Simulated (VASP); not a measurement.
# Si (Fd-3m) in VASP: a series of runs, part 2 of 2

VASP 6.6.1.

## Step 4: Elastic constants, PBE

This run uses another cell than the first one, of 18.99 Å³/atom, 0.929 times its volume.

The input, INCAR:

```
SYSTEM = Si
PREC = Accurate
ENCUT = 600
EDIFF = 1E-8
ISMEAR = 0
SIGMA = 0.01
LREAL = .FALSE.
LASPH = .TRUE.
NELM = 60
ALGO = Fast
ISIF = 3
LWAVE = .FALSE.
LCHARG = .TRUE.
GGA = PE
NBANDS = 11
IBRION = 6
NFREE = 2
POTIM = 0.015
NSW = 1
```

The input, KPOINTS:

```
Automatic mesh
0
G
  12 12 12
  0 0 0
```

The input, POSCAR:

```
Si
1.0
    0.0000000000      2.6681189624      2.6681189624
    2.6681189624      0.0000000000      2.6681189624
    2.6681189624      2.6681189624      0.0000000000
Si
2
Direct
    0.7500000000      0.7500000000      0.7500000000
    0.5000000000      0.5000000000      0.5000000000
```

Potentials or basis: VASP PAW PBE potentials, release 64 (Si).

Run with:

```console
$ cat potpaw_PBE.64/Si/POTCAR > POTCAR
$ mpirun -np 1 vasp_std > vasp.out
```

OUTCAR:

```text
SYSTEM = Si
   PREC = Accurate
   ENCUT = 600
   EDIFF = 1E-8
   ISMEAR = 0
   LREAL = .FALSE.
   LASPH = .TRUE.
   NELM = 60
   ISIF = 3
   GGA = PE
   IBRION = 6
   NFREE = 2
   POTIM = 0.015
   NSW = 1

 ion  position               nearest neighbor table
   1  0.750  0.750  0.750-   2 2.31   2 2.31   2 2.31   2 2.31
   2  0.500  0.500  0.500-   1 2.31   1 2.31   1 2.31   1 2.31

  LATTYP: Found a face centered cubic cell.
 ALAT       =     5.3362379248

  Lattice vectors:

 A1 = (   0.0000000000,   2.6681189624,   2.6681189624)
 A2 = (   2.6681189624,   0.0000000000,   2.6681189624)
 A3 = (   2.6681189624,   2.6681189624,   0.0000000000)

Analysis of symmetry for initial positions (statically):
=====================================================================
 Subroutine PRICEL returns:
 Original cell was already a primitive cell.

 Routine SETGRP: Setting up the symmetry group for a
 face centered cubic supercell.

 Subroutine GETGRP returns: Found 48 space group operations
 (whereof 24 operations were pure point group operations)
 out of a pool of 48 trial point group operations.

The static configuration has the point symmetry T_d .
 The point group associated with its full space group is O_h .
[... 708 lines left out ...]
  -------------------------------------------------------------------------------------
  Total        1.8139822      1.8185522      1.8185522      0.0000000      0.1860180      0.0000000
  in kB       76.5064466     76.6991910     76.6991910      0.0000000      7.8454901      0.0000000
  external PRESSURE =      76.6349429 kB  Pullay stress =       0.0000000 kB
[... 17 lines left out ...]
  FREE ENERGIE OF THE ION-ELECTRON SYSTEM (eV)
  ---------------------------------------------------
  free  energy   TOTEN  =       -10.7832234696 eV

  energy  without entropy=      -10.7832234696  energy(sigma->0) =      -10.78322347

 INTERNAL STRAIN TENSORS FROM STRAINED CELLS
 ============================================

 INTERNAL STRAIN TENSOR FOR ION    1 for displacements in x,y,z  (eV/Angst):
          X           Y           Z          XY          YZ          ZX
  --------------------------------------------------------------------------------
  x    -0.00000     0.00000    -0.00000    -0.00000   -12.40385    -0.00000
  y     0.00000     0.00000    -0.00000    -0.00000     0.00000   -12.40362
  z     0.00000    -0.00000    -0.00000   -12.40368    -0.00000     0.00000

 INTERNAL STRAIN TENSORS FROM DISPLACED ATOMS
 ============================================

 INTERNAL STRAIN TENSOR FOR ION    1 for displacements in x,y,z  (eV/Angst):
          X           Y           Z          XY          YZ          ZX
  --------------------------------------------------------------------------------
  x     0.00000     0.00000     0.00000     0.00000   -12.40163     0.00000
  y     0.00000     0.00000     0.00000     0.00000     0.00000   -12.40163
  z     0.00000     0.00000     0.00000   -12.40163     0.00000     0.00000

 INTERNAL STRAIN TENSOR FOR ION    2 for displacements in x,y,z  (eV/Angst):
          X           Y           Z          XY          YZ          ZX
  --------------------------------------------------------------------------------
  x    -0.00000     0.00000     0.00000     0.00000    12.40163     0.00000
  y     0.00000    -0.00000     0.00000     0.00000     0.00000    12.40163
  z     0.00000     0.00000    -0.00000    12.40163     0.00000     0.00000

 Eigenvectors and eigenvalues of the dynamical matrix
 ----------------------------------------------------

   1 f  =   16.191580 THz   101.734698 2PiTHz  540.092974 cm-1    66.962964 meV
             X         Y         Z           dx          dy          dz
      4.002178  4.002178  4.002178     0.000000   -0.707107    0.000000
      2.668119  2.668119  2.668119     0.000000    0.707107    0.000000
[... 21 lines left out ...]
   6 f  =    0.000000 THz     0.000000 2PiTHz    0.000000 cm-1     0.000000 meV
             X         Y         Z           dx          dy          dz
      4.002178  4.002178  4.002178     0.000000    0.000000    0.707107
      2.668119  2.668119  2.668119     0.000000    0.000000    0.707107

--------------------------------------------------------------------------------------------------------

 ELASTIC MODULI CONTR FROM IONIC RELAXATION (kBar)
 Direction    XX          YY          ZZ          XY          YZ          ZX
 --------------------------------------------------------------------------------
 XX          -0.0000      0.0000      0.0000      0.0000      0.0000      0.0000
 YY           0.0000     -0.0000      0.0000      0.0000      0.0000      0.0000
 ZZ           0.0000      0.0000     -0.0000      0.0000      0.0000      0.0000
 XY           0.0000      0.0000      0.0000   -430.6268      0.0000      0.0000
 YZ           0.0000      0.0000      0.0000      0.0000   -430.6268      0.0000
 ZX           0.0000      0.0000      0.0000      0.0000      0.0000   -430.6268
 --------------------------------------------------------------------------------

 TOTAL ELASTIC MODULI (kBar)
 Direction    XX          YY          ZZ          XY          YZ          ZX
 --------------------------------------------------------------------------------
 XX        1764.2144    805.4140    805.4140      0.0000      0.0000      0.0000
 YY         805.4140   1764.2144    805.4140      0.0000      0.0000      0.0000
 ZZ         805.4140    805.4140   1764.2144      0.0000     -0.0000      0.0000
 XY           0.0000      0.0000      0.0000    787.5041      0.0000     -0.0000
 YZ           0.0000      0.0000     -0.0000      0.0000    787.5041     -0.0000
 ZX           0.0000      0.0000      0.0000     -0.0000     -0.0000    787.5041
 --------------------------------------------------------------------------------
```

Run time: 13 min. Hardware: 1 thread of AMD EPYC 9R45 (Zen 5), shared host; peak memory 0.41 GiB.

Results:

- Elastic constants C11, C12, C44: 184, 88, 79 GPa
- Voigt bulk modulus: 120 GPa
- Highest phonon frequency at Γ: 540 cm⁻¹

Phonon frequencies in cm⁻¹ (negative: imaginary):
| q point | frequencies |
| --- | --- |
| (0.000, 0.000, 0.000) | 0 0 0 540 540 540 |

Elastic tensor in Voigt notation (GPa, in the Cartesian axes of the cell as first typed):
```
184  88  88   0   0   0
 88 184  88   0   0   0
 88  88 184   0   0   0
  0   0   0  79   0   0
  0   0   0   0  79   0
  0   0   0   0   0  79
```

Clamped-ion elastic tensor (GPa):
```
184  88  88   0   0   0
 88 184  88   0   0   0
 88  88 184   0   0   0
  0   0   0 122   0   0
  0   0   0   0 122   0
  0   0   0   0   0 122
```

Note on the elastic constants: the cell is under a pressure of 7.7 GPa, the mean of the first three numbers on the first "in kB" line of OUTCAR. That line isn't among those quoted here. VASP's IBRION = 6 tables leave the pressure out of the nine constants of the upper-left block (C11, C12, …, C33). This is a convention, and it matters only for a stressed cell: the moduli and the test of stability need the slopes of stress against strain, which include it. So 7.7 GPa was added to those nine, and the others, such as C44, are unchanged. That makes C11 184 GPa in place of 176, and the Voigt bulk modulus 120 GPa in place of 113. The table in the OUTCAR excerpt is as VASP printed it.

Caveat: the cell is under stress, which shifts elastic constants.
